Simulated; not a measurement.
A plane-wave DFT run (scalar-relativistic PAW potentials unless the input names others): input and command.

```yaml
crystal:
  lattice:
    - [4.9134702114, 0.0, 0.0]
    - [0.0, 4.9134702114, 0.0]
    - [0.0, 0.0, 4.9134702114]
  atoms:
    - { symbol: AGx, position: [0.0, 0.5, 0.5] }
    - { symbol: Ag, position: [0.5, 0.0, 0.5] }
    - { symbol: Ag, position: [0.5, 0.5, 0.0] }
    - { symbol: S, position: [0.5, 0.5, 0.5] }
    - { symbol: Br, position: [0.0, 0.0, 0.0] }
basis:
  ecutwfc: 420
kpoints:
  mp_grid: { grid: [6, 6, 6] }
hamiltonian:
  xc: pbe
scf:
  occupations: { method: gaussian, width: 0.02 }
  max_iter: 80
output:
  forces: true
  eigenvalues: true
  stress: true
```

```bash
dft run input.yaml --threads 1 --pin off --max-ram 2560MiB --backend cpu --events-out ev --progress --plain --runs-dir out
```

Problem. What will the program do with this input?

Solution. The program refuses it, because of an unknown element (crystal.atoms[0].symbol: "Ag" → "AGx"). With the sound run's settings it is accepted.

Abridged log:
```
Error: YAML parse error: error: line 7 column 17: `AGx` is not an element symbol (H … Og, case-exact)
 --> <input>:7:17
  |
5 |     - [0.0, 0.0, 4.9134702114]
6 |   atoms:
7 |     - { symbol: AGx, position: [0.0, 0.5, 0.5] }
  |                 ^ `AGx` is not an element symbol (H … Og, case-exact)
8 |     - { symbol: Ag, position: [0.5, 0.0, 0.5] }
9 |     - { symbol: Ag, position: [0.5, 0.5, 0.0] }
  |
```